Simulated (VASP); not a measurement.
Si4N3O2 (a cell with a defect), 9 atoms in the cell. The cell holds a defect, 9 atoms: a = 5.259 Å, b = 5.208 Å, c = 4.818 Å, α = 91.12°, β = 93.23°, γ = 64.49°. The cell was built by a generator and needn't be a form met in nature.

- Program: VASP 6.6.1
- Task: molecular dynamics
- Functional: PBE
- Potentials or basis: VASP PAW PBE potentials, release 64 (Si, N, O)
- Cutoff: 520 eV
- k mesh: 3 × 3 × 3
- Occupations: fermi-dirac, width 0.05 eV
- Spin: no spin polarisation
- Dipole correction: no
- Further INCAR settings: ALGO = Normal; EDIFF = 1e-05; NBANDS = 32; ISYM = 0; IBRION = 0; POTIM = 0.5; NSW = 40

Potentials or basis: VASP PAW PBE potentials, release 64 (Si, N, O).

The run is started by

```sh
$ cat potpaw_PBE.64/Si/POTCAR potpaw_PBE.64/N/POTCAR potpaw_PBE.64/O/POTCAR > POTCAR
$ mpirun -np 1 vasp_std > vasp.out
```

Hardware: 1 thread of Intel(R) Xeon(R) 6975P-C (Granite Rapids), on a shared host.

Question: How long does it take, and how much memory?

Answer: Wall time 7.9 min on 1 thread of Intel(R) Xeon(R) 6975P-C (Granite Rapids), with other jobs on the host, peak memory 0.32 GiB. Counts: scf iterations 172, k points 14, ion steps 40.
